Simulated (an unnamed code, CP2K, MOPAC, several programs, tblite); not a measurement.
Energy against volume for Cd₂SeS as one 4-atom ordering (R3m) on the zincblende lattice, at fixed shape and fractional coordinates, computed by several methods (PBE and r2SCAN, where shown, with plane waves in the unnamed code); the cell shown is that of r2SCAN. With free coordinates or axes held, a curve is too stiff, and on another method's shape its minimum isn't the method's own volume. The symmetry is R3m (No. 160, trigonal); a = 4.245 Å, c = 20.827 Å in the conventional setting, 27.09 Å³ an atom. S has 4 Cd at 2.54–2.57 Å; Se has 4 Cd at 2.63–2.66 Å; Cd has 3 S at 2.57 Å and 1 Se at 2.66 Å; Cd has 1 S at 2.54 Å and 3 Se at 2.63 Å. Values at 0 K without nuclear motion; spin polarisation is off, and the phase may be a hypothetical one. Energies count from each curve's lowest point; fits are third-order Birch-Murnaghan.

```cif
data_structure
_symmetry_space_group_name_H-M 'R3m:H'
_symmetry_Int_Tables_number 160
_cell_length_a 4.2452
_cell_length_b 4.2452
_cell_length_c 20.8271
_cell_angle_alpha 90.000
_cell_angle_beta 90.000
_cell_angle_gamma 120.000
_cell_volume 325.05
loop_
_atom_site_label
_atom_site_type_symbol
_atom_site_symmetry_multiplicity
_atom_site_Wyckoff_symbol
_atom_site_fract_x
_atom_site_fract_y
_atom_site_fract_z
_atom_site_occupancy
S1 S 3 a 0.00000 0.00000 0.00068 1
Se1 Se 3 a 0.33333 0.66667 0.16580 1
Cd1 Cd 3 a 0.33333 0.66667 0.03829 1
Cd2 Cd 3 a 0.66667 0.33333 0.21189 1
```

GFN2-xTB (tblite), on the shape of the cell shown, as a cluster of 108 atoms at the zone centre:
```tsv
V (Å³/atom)	E (meV/atom)
23.837	127.54
25.462	57.79
27.088	18.06
28.713	0.67
30.338	0.00
```
V₀ = 29.58 Å³ an atom and B₀ = 26 GPa. The lowest point lies at an end of the range, so the fit is barely bracketed.

PM7 (MOPAC), on the shape of the cell shown, as a cluster of 108 atoms at the zone centre:
```
V (Å³/atom)  E (meV/atom)
     23.837        390.10
     25.462        152.34
     27.088         33.32
     28.713          0.00
     30.338         28.47
```
V₀ = 28.69 Å³ an atom and B₀ = 107 GPa.

Problem. PBE, on the shape of its own relaxed cell, gives
```csv
V (Å³/atom),E (meV/atom)
26.162,17.19
26.997,4.06
27.832,0.00
28.667,3.60
29.502,13.67
```
What equilibrium volume and bulk modulus follow?

Solution. V₀ = 27.83 Å³ an atom and B₀ = 49 GPa.

Problem. PBE/SZV (CP2K), on the shape of the cell shown, gives
```tsv
V (Å³/atom)	E (meV/atom)
23.837	157.52
25.462	52.02
27.088	4.88
28.713	0.00
30.338	25.71
```
What equilibrium volume and bulk modulus follow?

Solution. V₀ = 28.11 Å³ an atom and B₀ = 58 GPa.

Problem. GFN1-xTB (tblite), on the shape of the cell shown, as a cluster of 108 atoms at the zone centre, gives

| V (Å³/atom) | E (meV/atom) |
| --- | --- |
| 23.837 | 133.34 |
| 25.462 | 51.02 |
| 27.088 | 10.31 |
| 28.713 | 0.00 |
| 30.338 | 12.38 |

This method gives a far smaller gap than DFT in a full basis, or none.
What equilibrium volume and bulk modulus follow?

Solution. V₀ = 28.56 Å³ an atom and B₀ = 40 GPa.

Spin-orbit coupling is left out.

Wall time of the runs, where recorded: PBE single point in the unnamed code (5 runs, 4 atoms), 5.1 to 6.3 s each on 2 threads. They ran on Arm Neoverse V1. Each time covers all that its run computed. The hosts were shared, so the times are rough. The unnamed code was a development build.
